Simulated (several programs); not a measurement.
## What each method gives for MoSTe (Janus 2H monolayer)

MoSTe as a Janus 2H monolayer, relaxed with r2SCAN in the unnamed code, was computed with several methods. The sheet's in-plane cell has a = 3.368 Å, b = 3.368 Å (γ = 120.0°), and its outermost atoms lie 3.35 Å apart along the normal. Mo has 3 S at 2.43 Å and 3 Te at 2.71 Å; S has 3 Mo at 2.43 Å; Te has 3 Mo at 2.71 Å. (Calculated; spin-unpolarised; the phase may be known or hypothetical.)

```
Mo S Te
1.0
     3.36756    0.00000    0.00000
    -1.68378    2.91640    0.00000
     0.00000    0.00000   31.05335
Mo S Te
1 1 1
Direct
  0.33333 0.66667 0.29433
  0.66667 0.33333 0.34149
  0.66667 0.33333 0.23366
```
The sheet repeats along a and b alone.

Gaps and times are for a single point on this cell. Times are rough, from shared hosts (Arm Neoverse V1), and each method has its own mesh and cell size. PM6 (MOPAC), PM7 (MOPAC), GFN1-xTB (tblite), GFN2-xTB (tblite) treat a cluster of cells at its zone centre, which samples few k points: where these miss a band edge, the gap comes out too large for that reason alone. Gaps from k meshes are read at a limited set of points (mesh, symmetry points, PBE's band edges), so each method's own least gap may be somewhat smaller. xTB and the PM methods were fitted mostly to molecules, and can miss a solid's gap by electronvolts. Minimal bases can be far off for gaps. Times of the plane-wave ladder aren't listed, since it ran on unlike processors and cards. GLLB-SC's gap includes the derivative discontinuity. d marks a direct gap, i an indirect one (no mark: not told apart).

```tsv
method	kind	gap (eV)	atoms computed	processor time
GFN1-xTB (tblite)	tight binding	0.73	cluster	–
GFN2-xTB (tblite)	tight binding	0.67	cluster	–
PM7 (MOPAC)	semi-empirical	3.59	cluster	–
light PBE (260 eV and a coarse mesh)	light plane-wave	0.96 i	3	4.6 s
LDA	semilocal	0.94 i	3	–
PM6 (MOPAC)	semi-empirical	3.54	cluster	–
PBE	semilocal	0.96 i	3	–
PBE/single zeta (GPAW)	small basis	0.59 i	3	–
PBE+SOC	semilocal	0.94 i	3	–
LC-ωPBE	hybrid	5.34 i	3	–
r2SCAN	semilocal	1.03 i	3	–
GLLB-SC (GPAW)	model potential	1.38	3	–
r2SCANh	hybrid	1.47 i	3	–
HSE06+SOC	hybrid	1.38 i	3	–
HSE06	hybrid	1.42 i	3	–
PBE0	hybrid	2.09 i	3	–
```

Against HSE06 (1.42 eV) and with closed or daggered gaps left aside, the nearest gap at the points sampled is that of HSE06+SOC (-0.04 eV) and the farthest that of LC-ωPBE (+3.92 eV). HSE06 is only a yardstick of convenience, and nearness to it can be luck.

Only the rows marked +SOC include spin-orbit coupling.
